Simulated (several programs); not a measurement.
## What each method gives for LiF (honeycomb monolayer)

LiF (honeycomb monolayer), relaxed with r2SCAN in the unnamed code, was computed with several methods. The sheet's in-plane cell has a = 3.086 Å, b = 3.086 Å (γ = 120.0°), and its outermost atoms lie 0.00 Å apart along the normal. Around Li lie 3 F at 1.78 Å; around F lie 3 Li at 1.78 Å. The structure was generated, not taken from experiment, and needn't be the ground state; spin polarisation is off.

```yaml
crystal:
  lattice:
    - [3.08604, 0.00000, 0.00000]
    - [-1.54302, 2.67259, 0.00000]
    - [0.00000, 0.00000, 24.60000]
  atoms:
    - { symbol: Li, position: [0.33333, 0.66667, 0.33333] }
    - { symbol: F, position: [0.66667, 0.33333, 0.33333] }
```
Periodic in the plane only; c spans the vacuum.

Gaps and times are for a single point on this cell. Times are rough, from shared hosts (AMD EPYC 7R13 Processor; Arm Neoverse V1; NVIDIA H100 80GB HBM3), and each method has its own mesh and cell size. PM6 (MOPAC), PM7 (MOPAC), GFN1-xTB (tblite), GFN2-xTB (tblite) treat a cluster of cells at its zone centre, which samples few k points: where these miss a band edge, the gap comes out too large for that reason alone. Gaps from k meshes are read at a limited set of points (mesh, symmetry points, PBE's band edges), so each method's own least gap may be somewhat smaller. Force fields have no electrons; where one was fitted to this phase, its volume and modulus reflect the fit. xTB and the PM methods were fitted mostly to molecules, and can miss a solid's gap by electronvolts. Minimal bases can be far off for gaps. Times of the plane-wave ladder aren't listed, since it ran on unlike processors and cards. d marks a direct gap, i an indirect one (no mark: not told apart), a dash a value that wasn't computed or didn't pass its checks.

| method | kind | gap (eV) | atoms computed | processor time |
| --- | --- | --- | --- | --- |
| ffield.eim (LAMMPS) | force field | – | 2 | – |
| PM7 (MOPAC) | semi-empirical | 13.86 | cluster | – |
| PM6 (MOPAC) | semi-empirical | 16.08 | cluster | – |
| GFN1-xTB (tblite) | tight binding | 2.62 | cluster | – |
| GFN2-xTB (tblite) | tight binding | 7.39 | cluster | – |
| light PBE (260 eV and a coarse mesh) | light plane-wave | 6.82 i | 2 | 1.4 s |
| PBE/single zeta (GPAW) | small basis | 4.22 i | 2 | – |
| LDA | semilocal | 6.99 i | 2 | – |
| PBE | semilocal | 6.80 i | 2 | – |
| r2SCAN | semilocal | 7.72 i | 2 | – |
| HSE06 | hybrid | 8.65 i | 2 | – |
| PBE0 | hybrid | 9.34 i | 2 | – |
| r2SCAN0 | hybrid | 9.94 i | 2 | – |
| Hartree-Fock | exact exchange | 15.35 i | 2 | – |

Against HSE06 (8.65 eV) and with closed or daggered gaps left aside, the nearest gap at the points sampled is that of PBE0 (+0.69 eV) and the farthest that of PM6 (MOPAC) (+7.43 eV). HSE06 is only a yardstick of convenience: for gaps this wide it usually falls short of measured ones, so a larger value can be the better one.

Runs without a result: GLLB-SC (GPAW) (single point).

Relaxed on its own, the cell leaves this structure with ffield.eim (LAMMPS), so no volume is listed.
